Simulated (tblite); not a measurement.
# How the settings of tblite move a run on Cd₂SeS

Simulated with tblite 0.8.0. This is a test of settings. The cell was built from a prototype and was relaxed with r2SCAN in plane waves (unnamed code). It may be hypothetical. All runs are without spin polarisation.

Space group P3m1 (No. 156), trigonal; a = 4.251 Å, c = 6.929 Å in the conventional setting, 27.11 Å³ an atom. S is surrounded by 4 Cd at 2.55–2.57 Å; Se is surrounded by 4 Cd at 2.63–2.66 Å; Cd is surrounded by 1 S at 2.55 Å and 3 Se at 2.63 Å; Cd is surrounded by 3 S at 2.57 Å and 1 Se at 2.66 Å.

The base run uses GFN1-xTB on a cluster of 72 atoms.

```python
import json
from ase import Atoms
from ase.build import make_supercell
from ase.units import Bohr, GPa, Hartree
from tblite.interface import Calculator

atoms = Atoms(['S', 'Se', 'Cd', 'Cd'],
              cell=[[4.25054421, 0.0, 0.0], [-2.1252721, 3.68107926, 0.0], [0.0, 0.0, 6.9294256]],
              scaled_positions=[[0.666666667, 0.333333333, 0.002832039], [0.333333333, 0.666666667, 0.498048504], [0.666666667, 0.333333333, 0.635191999], [0.333333333, 0.666666667, 0.113927458]],
              pbc=True)
cluster = make_supercell(atoms, [[3, 0, 0], [0, 3, 0], [0, 0, 2]])
calc = Calculator('GFN1-xTB', cluster.numbers, cluster.positions / Bohr, lattice=cluster.cell[:] / Bohr, periodic=cluster.pbc)
calc.set('temperature', 0.02 / Hartree)
calc.set('max-iter', 150)
res = calc.singlepoint()
levels = res.get('orbital-energies') * Hartree
nv = round(res.get('orbital-occupations').sum() / 2)
cells = len(cluster) // len(atoms)
out = {'energy_per_cell': res.get('energy') * Hartree / cells, 'homo': levels[nv - 1], 'lumo': levels[nv],
       'stress': (-res.get('virial') * Hartree / cluster.get_volume() / GPa).tolist(), 'charges': res.get('charges')[:len(atoms)].tolist(), 'electrons': 2 * nv / cells}
json.dump(out, open('results.json', 'w'))
for key, value in out.items():
    print(key, value)
```

Command: `python run.py`. It took 3.5 s on 1 thread of Arm Neoverse V1, on a shared host, peak memory 0.12 GiB.

It converged with no gap at the points read and a pressure of 2.30 GPa (positive in compression). xTB was fitted to molecules, so gaps, charges and pressures of solids can be far off.

Each further run moved one setting: mixer-damping (damping of the charge mixer); method (Hamiltonian); accuracy (scale of the thresholds); cluster (size of the cluster in conventional cells). Changes are from the base run, which isn't itself converged in every setting; energies of another Hamiltonian, functional, basis or charge aren't compared, and those at a high electronic temperature are mostly its entropy term.

| setting | how it ended | gap change (eV) | energy change (meV/atom) | pressure change (GPa) | time (s) |
| --- | --- | --- | --- | --- | --- |
| mixer-damping = 0.7 | converged | 0.00 | 0.0 | 0.00 | 3.5 |
| mixer-damping = 0.1 | converged | 0.00 | 0.0 | 0.00 | 3.3 |
| method = IPEA1-xTB | converged | 0.96 | – | -6.66 | 2.4 |
| accuracy = 1000.0 (poor on purpose) | converged | 0.00 | 0.6 | 0.00 | 1.8 |
| cluster = 1x1x1 (poor on purpose) | converged | 0.00 | 2180.5 | 16.80 | 0.75 |

mixer-damping = 0.7 changes nothing that matters here. mixer-damping = 0.1 changes nothing that matters here. accuracy = 1000.0 changes nothing that matters here.

Spin-orbit coupling is left out.
